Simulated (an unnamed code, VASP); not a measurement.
# GaN (F-43m): VASP beside the unnamed code, part 2 of 3

One calculation is typed for both programs; each brings its own data sets. How far apart do they land? The cell is taken from a series of runs on this material, whose earlier steps may have relaxed, scaled, displaced or heated it; both programs get it as it stands.

VASP 6.6.1 and the unnamed code.

So far. Step 2 (VASP: single point, r2SCAN, pair 1): The run ends at a pressure of -7.04 GPa.

### 5. VASP: single point, r2SCAN, pair 2

Level of this step: r2SCAN; plane waves and PAW (Ga_d, N) (VASP).

A single point takes one fixed geometry, so differences don't come from the geometry; what else differs is listed under the comparison.

INCAR

```
SYSTEM = GaN
PREC = Accurate
ENCUT = 580
EDIFF = 1E-06
NELM = 120
ISMEAR = 0
SIGMA = 0.01
LREAL = .FALSE.
ALGO = Normal
METAGGA = R2SCAN
LASPH = .TRUE.
NBANDS = 15
LORBIT = 11
LWAVE = .FALSE.
LCHARG = .FALSE.
ISIF = 2
ISYM = 2
GGA_COMPAT = .FALSE.
EFERMI = MIDGAP
LMIXTAU = .TRUE.
KPAR = 8
```

POSCAR

```
GaN
1.0
    0.0000000000      2.2828333967      2.2828333967
    2.2828333967      0.0000000000      2.2828333967
    2.2828333967      2.2828333967      0.0000000000
Ga N
1 1
Direct
    0.0000000000      0.0000000000      0.0000000000
    0.2500000000      0.2500000000      0.2500000000
```

KPOINTS

```
Points of the shifted mesh
216
Reciprocal
 0.0833333333  0.0833333333  0.0833333333 1
 0.0833333333  0.0833333333  0.2500000000 1
 0.0833333333  0.0833333333  0.4166666667 1
 0.0833333333  0.0833333333  0.5833333333 1
 0.0833333333  0.0833333333  0.7500000000 1
 0.0833333333  0.0833333333  0.9166666667 1
 0.0833333333  0.2500000000  0.0833333333 1
 0.0833333333  0.2500000000  0.2500000000 1
 0.0833333333  0.2500000000  0.4166666667 1
 0.0833333333  0.2500000000  0.5833333333 1
 0.0833333333  0.2500000000  0.7500000000 1
 0.0833333333  0.2500000000  0.9166666667 1
 0.0833333333  0.4166666667  0.0833333333 1
 0.0833333333  0.4166666667  0.2500000000 1
 0.0833333333  0.4166666667  0.4166666667 1
 0.0833333333  0.4166666667  0.5833333333 1
 0.0833333333  0.4166666667  0.7500000000 1
 0.0833333333  0.4166666667  0.9166666667 1
 0.0833333333  0.5833333333  0.0833333333 1
 0.0833333333  0.5833333333  0.2500000000 1
 0.0833333333  0.5833333333  0.4166666667 1
 0.0833333333  0.5833333333  0.5833333333 1
 0.0833333333  0.5833333333  0.7500000000 1
 0.0833333333  0.5833333333  0.9166666667 1
 0.0833333333  0.7500000000  0.0833333333 1
 0.0833333333  0.7500000000  0.2500000000 1
 0.0833333333  0.7500000000  0.4166666667 1
 0.0833333333  0.7500000000  0.5833333333 1
 0.0833333333  0.7500000000  0.7500000000 1
 0.0833333333  0.7500000000  0.9166666667 1
 0.0833333333  0.9166666667  0.0833333333 1
 0.0833333333  0.9166666667  0.2500000000 1
 0.0833333333  0.9166666667  0.4166666667 1
 0.0833333333  0.9166666667  0.5833333333 1
 0.0833333333  0.9166666667  0.7500000000 1
 0.0833333333  0.9166666667  0.9166666667 1
 0.2500000000  0.0833333333  0.0833333333 1
 0.2500000000  0.0833333333  0.2500000000 1
 0.2500000000  0.0833333333  0.4166666667 1
 0.2500000000  0.0833333333  0.5833333333 1
 0.2500000000  0.0833333333  0.7500000000 1
 0.2500000000  0.0833333333  0.9166666667 1
 0.2500000000  0.2500000000  0.0833333333 1
 0.2500000000  0.2500000000  0.2500000000 1
 0.2500000000  0.2500000000  0.4166666667 1
 0.2500000000  0.2500000000  0.5833333333 1
 0.2500000000  0.2500000000  0.7500000000 1
 0.2500000000  0.2500000000  0.9166666667 1
 0.2500000000  0.4166666667  0.0833333333 1
 0.2500000000  0.4166666667  0.2500000000 1
 0.2500000000  0.4166666667  0.4166666667 1
 0.2500000000  0.4166666667  0.5833333333 1
 0.2500000000  0.4166666667  0.7500000000 1
 0.2500000000  0.4166666667  0.9166666667 1
 0.2500000000  0.5833333333  0.0833333333 1
 0.2500000000  0.5833333333  0.2500000000 1
 0.2500000000  0.5833333333  0.4166666667 1
 0.2500000000  0.5833333333  0.5833333333 1
 0.2500000000  0.5833333333  0.7500000000 1
 0.2500000000  0.5833333333  0.9166666667 1
 0.2500000000  0.7500000000  0.0833333333 1
 0.2500000000  0.7500000000  0.2500000000 1
 0.2500000000  0.7500000000  0.4166666667 1
 0.2500000000  0.7500000000  0.5833333333 1
 0.2500000000  0.7500000000  0.7500000000 1
 0.2500000000  0.7500000000  0.9166666667 1
 0.2500000000  0.9166666667  0.0833333333 1
 0.2500000000  0.9166666667  0.2500000000 1
 0.2500000000  0.9166666667  0.4166666667 1
 0.2500000000  0.9166666667  0.5833333333 1
 0.2500000000  0.9166666667  0.7500000000 1
 0.2500000000  0.9166666667  0.9166666667 1
 0.4166666667  0.0833333333  0.0833333333 1
 0.4166666667  0.0833333333  0.2500000000 1
 0.4166666667  0.0833333333  0.4166666667 1
 0.4166666667  0.0833333333  0.5833333333 1
 0.4166666667  0.0833333333  0.7500000000 1
 0.4166666667  0.0833333333  0.9166666667 1
 0.4166666667  0.2500000000  0.0833333333 1
 0.4166666667  0.2500000000  0.2500000000 1
 0.4166666667  0.2500000000  0.4166666667 1
 0.4166666667  0.2500000000  0.5833333333 1
 0.4166666667  0.2500000000  0.7500000000 1
 0.4166666667  0.2500000000  0.9166666667 1
 0.4166666667  0.4166666667  0.0833333333 1
 0.4166666667  0.4166666667  0.2500000000 1
 0.4166666667  0.4166666667  0.4166666667 1
 0.4166666667  0.4166666667  0.5833333333 1
 0.4166666667  0.4166666667  0.7500000000 1
 0.4166666667  0.4166666667  0.9166666667 1
 0.4166666667  0.5833333333  0.0833333333 1
 0.4166666667  0.5833333333  0.2500000000 1
 0.4166666667  0.5833333333  0.4166666667 1
 0.4166666667  0.5833333333  0.5833333333 1
 0.4166666667  0.5833333333  0.7500000000 1
 0.4166666667  0.5833333333  0.9166666667 1
 0.4166666667  0.7500000000  0.0833333333 1
 0.4166666667  0.7500000000  0.2500000000 1
 0.4166666667  0.7500000000  0.4166666667 1
 0.4166666667  0.7500000000  0.5833333333 1
 0.4166666667  0.7500000000  0.7500000000 1
 0.4166666667  0.7500000000  0.9166666667 1
 0.4166666667  0.9166666667  0.0833333333 1
 0.4166666667  0.9166666667  0.2500000000 1
 0.4166666667  0.9166666667  0.4166666667 1
 0.4166666667  0.9166666667  0.5833333333 1
 0.4166666667  0.9166666667  0.7500000000 1
 0.4166666667  0.9166666667  0.9166666667 1
 0.5833333333  0.0833333333  0.0833333333 1
 0.5833333333  0.0833333333  0.2500000000 1
 0.5833333333  0.0833333333  0.4166666667 1
 0.5833333333  0.0833333333  0.5833333333 1
 0.5833333333  0.0833333333  0.7500000000 1
 0.5833333333  0.0833333333  0.9166666667 1
 0.5833333333  0.2500000000  0.0833333333 1
 0.5833333333  0.2500000000  0.2500000000 1
 0.5833333333  0.2500000000  0.4166666667 1
 0.5833333333  0.2500000000  0.5833333333 1
 0.5833333333  0.2500000000  0.7500000000 1
 0.5833333333  0.2500000000  0.9166666667 1
 0.5833333333  0.4166666667  0.0833333333 1
 0.5833333333  0.4166666667  0.2500000000 1
 0.5833333333  0.4166666667  0.4166666667 1
 0.5833333333  0.4166666667  0.5833333333 1
 0.5833333333  0.4166666667  0.7500000000 1
 0.5833333333  0.4166666667  0.9166666667 1
 0.5833333333  0.5833333333  0.0833333333 1
 0.5833333333  0.5833333333  0.2500000000 1
 0.5833333333  0.5833333333  0.4166666667 1
 0.5833333333  0.5833333333  0.5833333333 1
 0.5833333333  0.5833333333  0.7500000000 1
 0.5833333333  0.5833333333  0.9166666667 1
 0.5833333333  0.7500000000  0.0833333333 1
 0.5833333333  0.7500000000  0.2500000000 1
 0.5833333333  0.7500000000  0.4166666667 1
 0.5833333333  0.7500000000  0.5833333333 1
 0.5833333333  0.7500000000  0.7500000000 1
 0.5833333333  0.7500000000  0.9166666667 1
 0.5833333333  0.9166666667  0.0833333333 1
 0.5833333333  0.9166666667  0.2500000000 1
 0.5833333333  0.9166666667  0.4166666667 1
 0.5833333333  0.9166666667  0.5833333333 1
 0.5833333333  0.9166666667  0.7500000000 1
 0.5833333333  0.9166666667  0.9166666667 1
 0.7500000000  0.0833333333  0.0833333333 1
 0.7500000000  0.0833333333  0.2500000000 1
 0.7500000000  0.0833333333  0.4166666667 1
 0.7500000000  0.0833333333  0.5833333333 1
 0.7500000000  0.0833333333  0.7500000000 1
 0.7500000000  0.0833333333  0.9166666667 1
 0.7500000000  0.2500000000  0.0833333333 1
 0.7500000000  0.2500000000  0.2500000000 1
 0.7500000000  0.2500000000  0.4166666667 1
 0.7500000000  0.2500000000  0.5833333333 1
 0.7500000000  0.2500000000  0.7500000000 1
 0.7500000000  0.2500000000  0.9166666667 1
 0.7500000000  0.4166666667  0.0833333333 1
 0.7500000000  0.4166666667  0.2500000000 1
 0.7500000000  0.4166666667  0.4166666667 1
 0.7500000000  0.4166666667  0.5833333333 1
 0.7500000000  0.4166666667  0.7500000000 1
 0.7500000000  0.4166666667  0.9166666667 1
 0.7500000000  0.5833333333  0.0833333333 1
 0.7500000000  0.5833333333  0.2500000000 1
 0.7500000000  0.5833333333  0.4166666667 1
 0.7500000000  0.5833333333  0.5833333333 1
 0.7500000000  0.5833333333  0.7500000000 1
 0.7500000000  0.5833333333  0.9166666667 1
 0.7500000000  0.7500000000  0.0833333333 1
 0.7500000000  0.7500000000  0.2500000000 1
 0.7500000000  0.7500000000  0.4166666667 1
 0.7500000000  0.7500000000  0.5833333333 1
 0.7500000000  0.7500000000  0.7500000000 1
 0.7500000000  0.7500000000  0.9166666667 1
 0.7500000000  0.9166666667  0.0833333333 1
 0.7500000000  0.9166666667  0.2500000000 1
 0.7500000000  0.9166666667  0.4166666667 1
 0.7500000000  0.9166666667  0.5833333333 1
 0.7500000000  0.9166666667  0.7500000000 1
 0.7500000000  0.9166666667  0.9166666667 1
 0.9166666667  0.0833333333  0.0833333333 1
 0.9166666667  0.0833333333  0.2500000000 1
 0.9166666667  0.0833333333  0.4166666667 1
 0.9166666667  0.0833333333  0.5833333333 1
 0.9166666667  0.0833333333  0.7500000000 1
 0.9166666667  0.0833333333  0.9166666667 1
 0.9166666667  0.2500000000  0.0833333333 1
 0.9166666667  0.2500000000  0.2500000000 1
 0.9166666667  0.2500000000  0.4166666667 1
 0.9166666667  0.2500000000  0.5833333333 1
 0.9166666667  0.2500000000  0.7500000000 1
 0.9166666667  0.2500000000  0.9166666667 1
 0.9166666667  0.4166666667  0.0833333333 1
 0.9166666667  0.4166666667  0.2500000000 1
 0.9166666667  0.4166666667  0.4166666667 1
 0.9166666667  0.4166666667  0.5833333333 1
 0.9166666667  0.4166666667  0.7500000000 1
 0.9166666667  0.4166666667  0.9166666667 1
 0.9166666667  0.5833333333  0.0833333333 1
 0.9166666667  0.5833333333  0.2500000000 1
 0.9166666667  0.5833333333  0.4166666667 1
 0.9166666667  0.5833333333  0.5833333333 1
 0.9166666667  0.5833333333  0.7500000000 1
 0.9166666667  0.5833333333  0.9166666667 1
 0.9166666667  0.7500000000  0.0833333333 1
 0.9166666667  0.7500000000  0.2500000000 1
 0.9166666667  0.7500000000  0.4166666667 1
 0.9166666667  0.7500000000  0.5833333333 1
 0.9166666667  0.7500000000  0.7500000000 1
 0.9166666667  0.7500000000  0.9166666667 1
 0.9166666667  0.9166666667  0.0833333333 1
 0.9166666667  0.9166666667  0.2500000000 1
 0.9166666667  0.9166666667  0.4166666667 1
 0.9166666667  0.9166666667  0.5833333333 1
 0.9166666667  0.9166666667  0.7500000000 1
 0.9166666667  0.9166666667  0.9166666667 1
```

The projector-augmented-wave data sets are Ga_d and N (PBE family, release 64).

The run is started by

```bash
$ mpirun -np 8 vasp_std
```

Numbers of over 12 decimals in the logs are rounded to 6 here.

Log:

```text
[banner, memory and clock lines left out]
running    8 mpi-ranks, on    1 nodes
[...]
[... a notice as in an earlier step ...]

 [... a notice as in an earlier step ...]

 LDA part: xc-table for (None), standard interpolation
 POSCAR, INCAR and KPOINTS ok, starting setup
[...]
entering main loop
       N       E                     dE             d eps       ncg     rms          rms(c)
DAV:   1     0.768518278338E+02    0.76852E+02   -0.10329E+04  7280   0.232E+03
DAV:   2    -0.198076737299E+02   -0.96660E+02   -0.90194E+02  7362   0.363E+02
DAV:   3    -0.266627622574E+02   -0.68551E+01   -0.68226E+01  7390   0.826E+01
DAV:   4    -0.267543036887E+02   -0.91541E-01   -0.91520E-01  8173   0.103E+01
[...]
DAV:  17    -0.218779286390E+02    0.26239E-05   -0.15790E-05  7248   0.821E-02    0.205E-02
DAV:  18    -0.218779315962E+02   -0.29572E-05   -0.35495E-06  7537   0.238E-02    0.113E-02
DAV:  19    -0.218779315277E+02    0.68487E-07   -0.28376E-06  6824   0.223E-02
   1 F= -.21877932E+02 E0= -.21877932E+02  d E =0.000000E+00
```

Hardware: 8 MPI ranks of Intel Xeon Platinum 8488C (Sapphire Rapids), shared host.

Parts of OUTCAR (step 5):

```text
  Total       -1.0450100     -1.0450100     -1.0450100      0.0000000      0.0000000     -0.0000000
  in kB      -70.3685120    -70.3685120    -70.3685120      0.0000000      0.0000000     -0.0000000
  external PRESSURE =     -70.3685120 kB  Pullay stress =       0.0000000 kB

 POSITION                                       TOTAL-FORCE (eV/Angst)
 -----------------------------------------------------------------------------------
      0.00000      0.00000      0.00000        -0.000000     -0.000000     -0.000000
      1.14142      1.14142      1.14142         0.000000      0.000000      0.000000
 -----------------------------------------------------------------------------------
    total drift:                               -0.000002     -0.000002     -0.000001

  FREE ENERGIE OF THE ION-ELECTRON SYSTEM (eV)
  ---------------------------------------------------
  free  energy   TOTEN  =       -21.8779315277 eV

  energy  without entropy=      -21.8779315277  energy(sigma->0) =      -21.87793153

[... 1 part as in an earlier step ...]

[... 2 further parts left out ...]
[key lines of the parts left out:]
E-fermi :   5.8368
```

The run ends at a pressure of -7.04 GPa.

### 6. The unnamed code: single point, r2SCAN, pair 2

The same cell, functional and mesh now go to the unnamed code.

The cell is taken from a series of runs on this material, whose earlier steps may have relaxed, scaled, displaced or heated it; both programs get it as it stands.

input.yaml

```yaml
crystal:
  lattice:
    - [0.0, 2.282833396667, 2.282833396667]
    - [2.282833396667, 0.0, 2.282833396667]
    - [2.282833396667, 2.282833396667, 0.0]
  atoms:
    - { symbol: Ga, position: [0.0, 0.0, 0.0] }
    - { symbol: "N", position: [0.25, 0.25, 0.25] }
basis:
  ecutwfc: 500.0
  ecutrho_ratio: 4
  xc_grid: 2
  fft_grid_basis: typed
  precision: f64
kpoints:
  mp_grid: { grid: [6, 6, 6], shift: [0.5, 0.5, 0.5] }
  band_path: { path: [VBM, CBM], npoints: 1 }
hamiltonian:
  xc: r2scan
  pseudopotentials:
    kind: paw
    paw:
      folder: soft_1
      "N": "soft_1/N.paw"
      Ga: "soft_1/Ga.paw"
scf:
  max_iter: 60
  self_checks: high
  occupations: { method: fixed }
output:
  forces: true
checkpoint:
  write: "../host.point.run"
  compress: false
  write_wavefunctions: true
  write_every: 100000
```

The run is started by

```bash
$ dft run input.yaml --threads 4 --pin off --max-ram 7536MiB --backend cpu --events-out ev --progress --plain --runs-dir out
```

Log:

```text
[...]
max |Σ_I F_I| component: 2.80e-8 eV/Å
--- Band table (eV; the first three rows and the last of 28) ---
  k-point 0: bands = [... 5 lower, -4.7658, 7.9519, 8.7120, 8.7120, 11.3312, 19.1879, 19.6734, 19.6734]
  k-point 1: bands = [... 5 lower, -4.7404, 5.8742, 7.9221, 8.5461, 12.9249, 18.1915, 19.8027, 20.0254]
  k-point 2: bands = [... 5 lower, -4.0873, 3.1006, 7.4092, 8.0368, 13.9974, 17.6970, 19.5150, 19.9251]
  k-point 27: bands = [... 5 lower, -3.4731, 2.3123, 6.3299, 7.5213, 15.0336, 16.7677, 19.5344, 20.3840]
[key lines of the parts left out:]
SCF converged after 8 iterations
Free energy (F): -4176.349413 eV
Fermi energy:    8.711968 eV
```

Elapsed: 1.4 s, on 4 threads of Intel Xeon Platinum 8559C (Emerald Rapids), shared host; peak memory 0.36 GiB.

### 7. Side by side

What differs besides the data sets and the points named for the pairs above, as far as they apply: fixed occupations in the unnamed code, narrow Gaussian smearing in VASP. Total energies have different zeros and are not compared.

Both answers:

| quantity | unnamed code | VASP | difference |
| --- | --- | --- | --- |
| gap on the k mesh (eV) | 2.619 | 2.611 | +0.008 |

A gap on the mesh is an upper bound, since the band edges may lie between its points.

### 8. VASP: single point, r2SCAN, pair 3

A single point takes one fixed geometry, so differences don't come from the geometry; what else differs is listed under the comparison. This pair takes another cell of the material, with 54 atoms against 2 for the pair before.

INCAR

```
SYSTEM = GaN
PREC = Accurate
ENCUT = 580
EDIFF = 1E-06
NELM = 120
ISMEAR = -1
SIGMA = 0.01
LREAL = Auto
ALGO = Normal
METAGGA = R2SCAN
LASPH = .TRUE.
NBANDS = 288
LORBIT = 11
LWAVE = .FALSE.
LCHARG = .FALSE.
ISIF = 2
ISYM = 2
GGA_COMPAT = .FALSE.
EFERMI = MIDGAP
LMIXTAU = .TRUE.
NCORE = 2
```

POSCAR

```
GaN
1.0
    0.0000000000      6.8485001922      6.8485001922
    6.8485001922      0.0000000000      6.8485001922
    6.8485001922      6.8485001922      0.0000000000
Ga N
27 27
Direct
    0.0000000000      0.0000000000      1.0000000000
    0.0000000000      0.0000000000      0.3333333333
    0.0000000000      0.0000000000      0.6666666667
    0.0000000000      0.3333333333      1.0000000000
    0.0000000000      0.3333333333      0.3333333333
    0.0000000000      0.3333333333      0.6666666667
    0.0000000000      0.6666666667      1.0000000000
    0.0000000000      0.6666666667      0.3333333333
    0.0000000000      0.6666666667      0.6666666667
    0.3333333333      0.0000000000      1.0000000000
    0.3333333333      0.0000000000      0.3333333333
    0.3333333333      0.0000000000      0.6666666667
    0.3333333333      0.3333333333      1.0000000000
    0.3333333333      0.3333333333      0.3333333333
    0.3333333333      0.3333333333      0.6666666667
    0.3333333333      0.6666666667      1.0000000000
    0.3333333333      0.6666666667      0.3333333333
    0.3333333333      0.6666666667      0.6666666667
    0.6666666667      0.0000000000      1.0000000000
    0.6666666667      0.0000000000      0.3333333333
    0.6666666667      0.0000000000      0.6666666667
    0.6666666667      0.3333333333      1.0000000000
    0.6666666667      0.3333333333      0.3333333333
    0.6666666667      0.3333333333      0.6666666667
    0.6666666667      0.6666666667      1.0000000000
    0.6666666667      0.6666666667      0.3333333333
    0.6666666667      0.6666666667      0.6666666667
    0.0833333333      0.0833333333      0.0833333333
    0.0833333333      0.0833333333      0.4166666667
    0.0833333333      0.0833333333      0.7500000000
    0.0833333333      0.4166666667      0.0833333333
    0.0833333333      0.4166666667      0.4166666667
    0.0833333333      0.4166666667      0.7500000000
    0.0833333333      0.7500000000      0.0833333333
    0.0833333333      0.7500000000      0.4166666667
    0.0833333333      0.7500000000      0.7500000000
    0.4166666667      0.0833333333      0.0833333333
    0.4166666667      0.0833333333      0.4166666667
    0.4166666667      0.0833333333      0.7500000000
    0.4166666667      0.4166666667      0.0833333333
    0.4166666667      0.4166666667      0.4166666667
    0.4166666667      0.4166666667      0.7500000000
    0.4166666667      0.7500000000      0.0833333333
    0.4166666667      0.7500000000      0.4166666667
    0.4166666667      0.7500000000      0.7500000000
    0.7500000000      0.0833333333      0.0833333333
    0.7500000000      0.0833333333      0.4166666667
    0.7500000000      0.0833333333      0.7500000000
    0.7500000000      0.4166666667      0.0833333333
    0.7500000000      0.4166666667      0.4166666667
    0.7500000000      0.4166666667      0.7500000000
    0.7500000000      0.7500000000      0.0833333333
    0.7500000000      0.7500000000      0.4166666667
    0.7500000000      0.7500000000      0.7500000000
```

KPOINTS

```
Points of the shifted mesh
1
Reciprocal
 0.2500000000  0.2500000000  0.2500000000 1
```

The run is started by

```bash
$ mpirun -np 8 vasp_std
```

Log:

```text
[banner, memory and clock lines left out]
running    8 mpi-ranks, on    1 nodes
[...]
[... a notice as in an earlier step ...]

 LDA part: xc-table for (None), standard interpolation
 POSCAR, INCAR and KPOINTS ok, starting setup
[...]
entering main loop
       N       E                     dE             d eps       ncg     rms          rms(c)
DAV:   1     0.938874057447E+04    0.93887E+04   -0.18765E+05   576   0.342E+03
DAV:   2     0.186180106398E+04   -0.75269E+04   -0.71614E+04   576   0.973E+02
DAV:   3    -0.345937620763E+03   -0.22077E+04   -0.20743E+04   680   0.341E+02
DAV:   4    -0.675884992747E+03   -0.32995E+03   -0.31814E+03   624   0.129E+02
[...]
DAV:  20    -0.587157421305E+03   -0.23198E-03   -0.24387E-04   648   0.466E-02    0.138E-02
DAV:  21    -0.587157396839E+03    0.24467E-04   -0.19243E-05   720   0.119E-02    0.102E-02
DAV:  22    -0.587157396977E+03   -0.13786E-06   -0.25834E-06   456   0.478E-03
   1 F= -.58715740E+03 E0= -.58715740E+03  d E =0.000000E+00
```

(Part 2 of 3 ends here.)

[Lines on the potential files, build, host, timing and source positions are cut from VASP's logs without a mark.]

[Logs are printed without paths, hosts, clocks, repeated set-up lines and the standing remarks that a program may print on its own settings, such as how far it seeks lower states.]

[Hosts, paths, dates, database ids (printed as entryN), source tags and the programs' standing remarks are cut or masked in the printed files.]

[VASP runs that did not converge can be left out without a line of their own.]
